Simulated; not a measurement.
A free-standing chair-type functionalised monolayer of GeH at its r2SCAN geometry, run at 4 levels of theory. These are computed values for a non-magnetic cell that may be hypothetical; none is a measurement.

The PBE+SOC input:
```yaml
crystal:
  lattice:
    - [4.0118176777, 0.0, 0.0]
    - [-2.0059088388, 3.4743360242, 0.0]
    - [0.0, 0.0, 31.3716]
  atoms:
    - { symbol: Ge, position: [0.3333333333, 0.6666666667, 0.3304570063] }
    - { symbol: Ge, position: [0.6666666667, 0.3333333333, 0.3070622786] }
    - { symbol: H, position: [0.3333333333, 0.6666666667, 0.3793750046] }
    - { symbol: H, position: [0.6666666667, 0.3333333333, 0.2581442803] }
  periodic: [true, true, false]
kpoints:
  mp_grid: { grid: [12, 12, 1] }
  band_path:
    path: [[0.0, 0.0, 0.0], [0.5, 0.0, 0.0], [0.3333333333, 0.3333333333, 0.0]]
    npoints: 1
hamiltonian:
  xc: pbe
scf:
  occupations: { method: fermi_dirac, width: 0.02 }
  n_extra_bands: 10
magnetization:
  noncollinear: true
  spin_orbit: true
output:
  forces: true
  stress: true
  eigenvalues: true
```

Main results, then, where recorded, the levels near the gap in eV from the Fermi energy (columns number the bands from 0), one row a point of the path (Γ, M, K):
```
Crystal: 4 atoms, lattice volume = 437.270 Å³
Symmetry: 12 space group operations + 12 with time reversal
Magnetic group: BNS 164.86 (UNI 1316)
```
```
Basis set: ecut = 420 eV, 8601 PW (Γ)
k-points: 19 of 144
SCF converged after 8 iterations
Free energy (F): -8621.493390 eV
Fermi energy:    -4.203760 eV
--- Forces (eV/Å), atoms counted from 1 ---
  atom   1  Ge      0.00000      0.00000    -0.06481
  atom   2  Ge      0.00000      0.00000      0.06481
  atom   3  H       0.00000      0.00000      0.24755
  atom   4  H       0.00000      0.00000    -0.24755
--- 2D stress c σ (N/m, compression-positive) ---
        1.022463       0.000000       0.000000
        0.000000       1.022463       0.000000
        0.000000       0.000000       0.000000
  P = ½ c Tr σ = 1.0225 N/m
```
```tsv
band_20	band_21	band_22	band_23	band_24	band_25	band_26	band_27	band_28	band_29	band_30	band_31	band_32	band_33	band_34	band_35
-11.944	-11.944	-6.974	-6.974	-3.193	-3.193	-0.755	-0.755	-0.564	-0.564	0.564	0.564	3.127	3.127	3.476	3.476
-10.043	-10.043	-8.433	-8.433	-4.375	-4.375	-3.514	-3.514	-2.219	-2.219	1.345	1.345	3.135	3.135	4.083	4.083
-9.164	-9.164	-9.149	-9.149	-4.021	-4.021	-3.791	-3.791	-3.758	-3.758	3.657	3.657	3.961	3.961	3.982	3.982
```

PBE+SOC gives a direct gap of 1.13 eV at Γ.

**Question.** Another run on the same cell gave
```
Basis set: ecut = 500 eV, 11197 PW (Γ)
k-points: 19 of 144
SCF converged after 6 iterations
Free energy (F): -8637.288749 eV
Fermi energy:    -5.043409 eV
--- Forces (eV/Å), atoms counted from 1 ---
  atom   1  Ge      0.00000      0.00000      0.00124
  atom   2  Ge      0.00000      0.00000    -0.00124
  atom   3  H       0.00000      0.00000      0.00212
  atom   4  H       0.00000      0.00000    -0.00212
--- 2D stress c σ (N/m, compression-positive) ---
        0.003219       0.000000       0.000000
        0.000000       0.003219       0.000000
        0.000000       0.000000       0.000000
  P = ½ c Tr σ = 0.0032 N/m
```
```tsv
band_10	band_11	band_12	band_13	band_14	band_15	band_16	band_17
-11.747	-6.554	-2.655	0.000	0.000	1.545	4.430	4.466
-9.745	-8.053	-3.894	-3.001	-1.639	2.291	4.203	5.201
-8.811	-8.811	-3.476	-3.283	-3.283	4.702	5.099	5.099
```
Which level of theory and mesh gave it?

**Answer.** It is r2SCAN, on 12×12×1; the blocks that differ from the first input, but for the band path:
```yaml
hamiltonian:
  xc: r2scan
scf:
  occupations: { method: fixed }
  n_extra_bands: 5
```
(magnetization left out)
r2SCAN gives a direct gap of 1.55 eV at Γ. The mean stress is close to zero (0.00 N/m).

**Question.** Another run on the same cell gave
```
Basis set: ecut = 420 eV, 8601 PW (Γ)
k-points: 7 of 36
hybrid outer 1: dexx = +9.546e-3 eV, tail = 5.52e-5 eV
hybrid outer 2: dexx = +6.837e-7 eV, tail = 2.29e-8 eV, Δε = 7.15e-3 eV, ΔF = 3.30e-3 eV/Å
hybrid SCF converged: 2 outer / 11 inner (+3 warm-up)
Free energy (F): -8623.131045 eV
Fermi energy:    -5.245080 eV
--- Forces (eV/Å), atoms counted from 1 ---
  atom   1  Ge      0.00000      0.00000    -0.00212
  atom   2  Ge      0.00000      0.00000      0.00212
  atom   3  H       0.00000      0.00000      0.06503
  atom   4  H       0.00000      0.00000    -0.06503
--- 2D stress c σ (N/m, compression-positive) ---
        0.282178       0.000000       0.000000
        0.000000       0.282178       0.000000
        0.000000       0.000000       0.000000
  P = ½ c Tr σ = 0.2822 N/m
```
```tsv
band_10	band_11	band_12	band_13	band_14	band_15	band_16	band_17
-12.417	-6.980	-2.895	0.000	0.000	1.975	4.448	4.891
-10.303	-8.526	-4.153	-3.236	-1.704	2.686	4.520	5.536
-9.319	-9.319	-3.646	-3.519	-3.519	5.025	5.483	5.483
```
Which level of theory and mesh gave it?

**Answer.** It is HSE06, judged by the exchange loop and the size of the gap (a near hybrid could fit too), on 6×6×1; the blocks that differ from the first input, but for the band path:
```yaml
kpoints:
  mp_grid: { grid: [6, 6, 1] }
hamiltonian:
  xc: hse06
scf:
  occupations: { method: fixed }
  n_extra_bands: 5
```
(magnetization left out)
The HSE06 gap is direct at Γ: 1.97 eV. The mean stress, +0.3 N/m, is small, and the program warns that its thresholds are loose for a hybrid's stress.

**Question.** Another run on the same cell gave
```
Basis set: ecut = 420 eV, 8601 PW (Γ)
k-points: 7 of 36
hybrid outer 1: dexx = +1.278e-2 eV, tail = 5.90e-5 eV
hybrid outer 2: dexx = +1.821e-6 eV, tail = 4.20e-8 eV, Δε = 3.16e-3 eV, ΔF = 3.22e-3 eV/Å
hybrid SCF converged: 2 outer / 12 inner (+3 warm-up)
Free energy (F): -8623.145114 eV
Fermi energy:    -5.569741 eV
--- Forces (eV/Å), atoms counted from 1 ---
  atom   1  Ge      0.00000      0.00000    -0.00375
  atom   2  Ge      0.00000      0.00000      0.00375
  atom   3  H       0.00000      0.00000      0.05912
  atom   4  H       0.00000      0.00000    -0.05912
--- 2D stress c σ (N/m, compression-positive) ---
        0.215411       0.000000       0.000000
        0.000000       0.215411       0.000000
        0.000000       0.000000       0.000000
  P = ½ c Tr σ = 0.2154 N/m
```
```tsv
band_10	band_11	band_12	band_13	band_14	band_15	band_16	band_17
-12.527	-7.078	-2.960	0.000	0.000	2.597	5.057	5.417
-10.410	-8.630	-4.232	-3.303	-1.738	3.343	5.208	6.226
-9.424	-9.424	-3.731	-3.589	-3.589	5.711	6.178	6.178
```
Which level of theory and mesh gave it?

**Answer.** It is PBE0, judged by the exchange loop and the size of the gap (a near hybrid could fit too), on 6×6×1; the blocks that differ from the first input, but for the band path:
```yaml
kpoints:
  mp_grid: { grid: [6, 6, 1] }
hamiltonian:
  xc: pbe0
scf:
  occupations: { method: fixed }
  n_extra_bands: 5
```
(magnetization left out)
With PBE0 the gap is 2.60 eV and direct, at Γ. The mean stress, +0.2 N/m, is small, and the program warns that its thresholds are loose for a hybrid's stress.

Small level splittings and stresses of the hybrids carry the error of their coarser meshes.

Totals of different functionals, or with and without spin-orbit coupling, can't be compared.

Only the levels marked +SOC include spin-orbit coupling.

The meshes of the hybrids are coarse, so their gaps aren't converged to the digits shown.

For some runs the program warns that the potential is rough where the density is thin, which bears on empty states near the vacuum.

Cost: 7 timed runs behind this (inputs of 4 atoms) needed 7 to 70 s of wall time each (median 39 s), on 2 threads of AMD EPYC 7R13 (Zen 3), plus one NVIDIA H100 GPU for 5 of the runs. Of these: PBE band structure, 7 s on 2 threads; r2SCAN single point, 15 s on 2 threads; r2SCAN relaxation, 39 s on one NVIDIA H100 GPU, with 2 threads; PBE relaxation, 43 s on one NVIDIA H100 GPU, with 2 threads; HSE06 single point, 67 s on one NVIDIA H100 GPU, with 2 threads; PBE0 single point, 70 s on one NVIDIA H100 GPU, with 2 threads. Each time covers all that its run computed. The hosts were shared with other jobs. The program was a development build.
